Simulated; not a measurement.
Theory: DFT PBE, scalar-relativistic, plane waves, PAW. All cells share a 420 eV cutoff and Γ-centred k meshes spaced about 0.3 Å⁻¹ or finer (0.25 for metals, 2π included). No spin polarisation in the final relaxations.

All energies are static (0 K, no zero-point motion). All come from trial cells, and lower structures may exist.

Task: Which of these relaxed structures of SiSn7 is the lowest in energy?
A. Space group Im-3m (No. 229), cubic, a = 7.476 Å. Si is surrounded by 8 Sn at 3.24 Å and 6 Sn at 3.74 Å; Sn on a site of symmetry 4/mmm is surrounded by 8 Sn at 3.24 Å, 2 Si at 3.74 Å and 4 Sn at 3.74 Å; Sn on a site of symmetry -3m has 2 Si at 3.24 Å, 6 Sn at 3.24 Å and 6 Sn at 3.74 Å.
B. Space group P-4m2 (No. 115), tetragonal, a = 5.806 Å, c = 6.397 Å. Si is surrounded by 4 Sn at 2.95 Å and 2 Sn at 3.20 Å; Sn on a site of symmetry 2mm has 2 Si at 2.95 Å, 4 Sn at 3.08–3.28 Å and 2 Sn at 3.60 Å; around Sn on a second site of symmetry 2mm lie 6 Sn at 3.07–3.23 Å and 4 Sn at 3.60–3.67 Å; around Sn on a third site of symmetry 2mm lie 6 Sn at 2.97–3.28 Å and 2 Sn at 3.67 Å; 1 more site not described.
C. Space group P-42m (No. 111), tetragonal, a = 8.159 Å, c = 3.224 Å. Si is surrounded by 4 Sn at 2.79 Å; Sn on a site of symmetry -42m is surrounded by 6 Sn at 3.14–3.22 Å; around Sn on a site of symmetry m lie 1 Si at 2.79 Å, 5 Sn at 3.03–3.22 Å, 2 Sn at 3.69 Å and 1 Si at 3.71 Å; around Sn on a site of symmetry 222 lie 4 Sn at 3.03 Å, 2 Sn at 3.22 Å and 4 Sn at 3.69 Å.
D. Space group P-43m (No. 215), cubic, a = 6.505 Å. Si has 4 Sn at 2.69 Å; around Sn on a site of symmetry -42m lie 4 Sn at 2.86 Å; Sn on a site of symmetry 3m has 1 Si at 2.69 Å and 3 Sn at 2.86 Å.

Result: D. It has Si and Sn ordered on diamond sites, space group P-43m (No. 215); the next, C, with space group P-42m (No. 111), lies 76 meV/atom higher. Counting Sn atoms around Si (those within 1.25 times the shortest such distance or 1.15 times the sum of covalent radii, 1.27 where that leaves under three), the lowest and the next both have Si 4. Even the lowest lies +0.06 eV/atom against the elements.

With atoms moved at random, P-43m came back. Without a clear test, and held by symmetry: P-42m, P-4m2 and Im-3m. Some structure types and database cells were kept out of the candidates from the start, so a known form may be missing.

Time and hardware: 8 of the runs behind this (PBE cell relaxation; inputs of 8 atoms) needed 12 s to 6.2 min of wall time each (median 50 s), on one thread of Intel Xeon Platinum 8259CL (Skylake/Cascade Lake). Launch command: `dft run input.yaml --threads 1 --pin off --max-ram 2560MiB --backend cpu --events-out ev --progress --plain --runs-dir out`. The hosts were shared with other jobs. The program was a development build.
